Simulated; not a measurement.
**Molecular dynamics of BN**

Input file:

```yaml
crystal:
  lattice:
    - [7.53, 0.0, 0.0]
    - [-3.765, 6.521171, 0.0]
    - [0.0, 0.0, 12.0]
  atoms:
    - { symbol: B, position: [0.0, 0.0, 0.08333333] }
    - { symbol: "N", position: [0.22222222, 0.11111111, 0.08333333] }
    - { symbol: B, position: [1.0e-08, 0.33333334, 0.08333333] }
    - { symbol: "N", position: [0.22222223, 0.44444445, 0.08333333] }
    - { symbol: B, position: [1.0e-08, 0.66666668, 0.08333333] }
    - { symbol: "N", position: [0.22222223, 0.7777778, 0.08333333] }
    - { symbol: B, position: [0.33333333, 0.0, 0.08333333] }
    - { symbol: "N", position: [0.55555555, 0.11111111, 0.08333333] }
    - { symbol: B, position: [0.33333333, 0.33333334, 0.08333333] }
    - { symbol: "N", position: [0.55555555, 0.44444445, 0.08333333] }
    - { symbol: B, position: [0.33333334, 0.66666668, 0.08333333] }
    - { symbol: "N", position: [0.55555556, 0.7777778, 0.08333333] }
    - { symbol: B, position: [0.66666665, 0.0, 0.08333333] }
    - { symbol: "N", position: [0.88888887, 0.11111111, 0.08333333] }
    - { symbol: B, position: [0.66666666, 0.33333334, 0.08333333] }
    - { symbol: "N", position: [0.88888888, 0.44444445, 0.08333333] }
    - { symbol: B, position: [0.66666667, 0.66666668, 0.08333333] }
    - { symbol: "N", position: [0.88888889, 0.7777778, 0.08333333] }
basis:
  ecutwfc: 420.0
kpoints:
  mp_grid: { grid: [2, 2, 1] }
hamiltonian:
  xc: pbe
scf:
  occupations: { method: fermi_dirac, width: 0.05 }
  lower_state_search: "off"
md:
  timestep: 1
  n_steps: 200
  ensemble: nvt_nose_hoover
  temperature: 300.0
  initial_velocities: maxwell_boltzmann
  seed: 992363
  nose_hoover: { tau: 100.0, chain_length: 3 }
```

Launched with:

```bash
$ dft run input.yaml --threads 1 --pin off --max-ram 3072MiB --backend cpu --events-out ev --progress --plain --runs-dir out
```

It starts from a relaxed structure.

Output, in part (step lines):

```
md step     0: t =     0.00 fs  T =   300.0 K  F+E_penalty+E_count = -4881.84367350 eV  E_kin = 0.659226 eV  conserved = -4881.18444750 eV  (7 SCF iters)
md step     1: t =     1.00 fs  T =   289.6 K  F+E_penalty+E_count = -4881.82049942 eV  E_kin = 0.636382 eV  conserved = -4881.18411808 eV  (7 SCF iters)
md step     2: t =     2.00 fs  T =   260.6 K  F+E_penalty+E_count = -4881.75584437 eV  E_kin = 0.572560 eV  conserved = -4881.18329069 eV  (7 SCF iters)
md step     3: t =     3.00 fs  T =   218.7 K  F+E_penalty+E_count = -4881.66261958 eV  E_kin = 0.480488 eV  conserved = -4881.18215603 eV  (7 SCF iters)
md step     4: t =     4.00 fs  T =   171.9 K  F+E_penalty+E_count = -4881.55862144 eV  E_kin = 0.377720 eV  conserved = -4881.18096514 eV  (7 SCF iters)
md step     5: t =     5.00 fs  T =   128.7 K  F+E_penalty+E_count = -4881.46257618 eV  E_kin = 0.282724 eV  conserved = -4881.17997209 eV  (4 SCF iters)
md step     6: t =     6.00 fs  T =    96.0 K  F+E_penalty+E_count = -4881.39013774 eV  E_kin = 0.210957 eV  conserved = -4881.17937175 eV  (3 SCF iters)
md step     7: t =     7.00 fs  T =    78.2 K  F+E_penalty+E_count = -4881.35081507 eV  E_kin = 0.171834 eV  conserved = -4881.17925226 eV  (3 SCF iters)
[... lines left out ...]
md step   199: t =   199.00 fs  T =   289.0 K  F+E_penalty+E_count = -4881.46581189 eV  E_kin = 0.635081 eV  conserved = -4881.18227903 eV  (3 SCF iters)
md step   200: t =   200.00 fs  T =   267.5 K  F+E_penalty+E_count = -4881.41529360 eV  E_kin = 0.587762 eV  conserved = -4881.18148006 eV  (7 SCF iters)
```

The steps, from the saved trajectory:

```tsv
time (fs)	T (K)	potential energy less start (eV)	conserved less start (meV/atom)
0.0	300	0.000	0.00
6.0	96	0.454	0.28
12.0	153	0.326	0.11
18.0	141	0.357	0.21
24.0	184	0.266	0.10
30.0	99	0.460	0.24
36.0	186	0.272	0.10
42.0	137	0.390	0.19
48.0	113	0.448	0.18
54.0	173	0.328	0.16
60.0	179	0.327	0.17
66.0	137	0.433	0.21
72.0	186	0.339	0.17
78.0	215	0.293	0.17
84.0	148	0.459	0.21
90.0	183	0.394	0.20
96.0	236	0.294	0.16
102.0	170	0.456	0.23
108.0	185	0.436	0.22
114.0	236	0.338	0.17
120.0	166	0.504	0.22
126.0	137	0.577	0.25
132.0	213	0.420	0.18
138.0	187	0.488	0.24
144.0	209	0.450	0.23
150.0	212	0.456	0.21
156.0	178	0.541	0.26
162.0	218	0.461	0.20
168.0	252	0.401	0.29
174.0	332	0.238	0.12
180.0	120	0.717	0.39
186.0	286	0.359	0.11
192.0	172	0.626	0.38
198.0	294	0.364	0.11
```

All steps were run. The conserved energy stayed within 0.39 meV per atom of its start (net change 0.16 meV per atom), so the integration is sound. The mean temperature of the second half is 30 % below the set value. A run of 0.2 ps of so small a system gives no equilibrium averages. Limits of this set-up: slab without dipole correction.

Mean squared displacements from the first frame to the last, about the centre of mass: B 0.01 Å², N 0.01 Å².

Last frame:

```xyz
18
Lattice="7.5300 0.0000 0.0000 -3.7650 6.5212 0.0000 0.0000 0.0000 12.0000" Properties=species:S:1:pos:R:3
B -0.008 -0.013 1.064
N 1.245 0.739 1.006
B -1.282 2.194 1.140
N -0.011 2.910 1.022
B -2.498 4.378 1.028
N -1.216 5.054 0.932
B 2.509 0.000 0.893
N 3.746 0.726 0.848
B 1.241 2.200 1.009
N 2.519 2.888 0.935
B 0.056 4.329 0.959
N 1.261 5.070 1.021
B 5.038 0.004 0.993
N 6.282 0.746 1.090
B 3.795 2.155 0.971
N 5.004 2.911 1.056
B 2.499 4.305 1.037
N 3.718 5.050 1.015
```

The run took 16 min on 1 thread of Arm Neoverse V1, with other jobs on the host, peak memory 0.7 GiB.
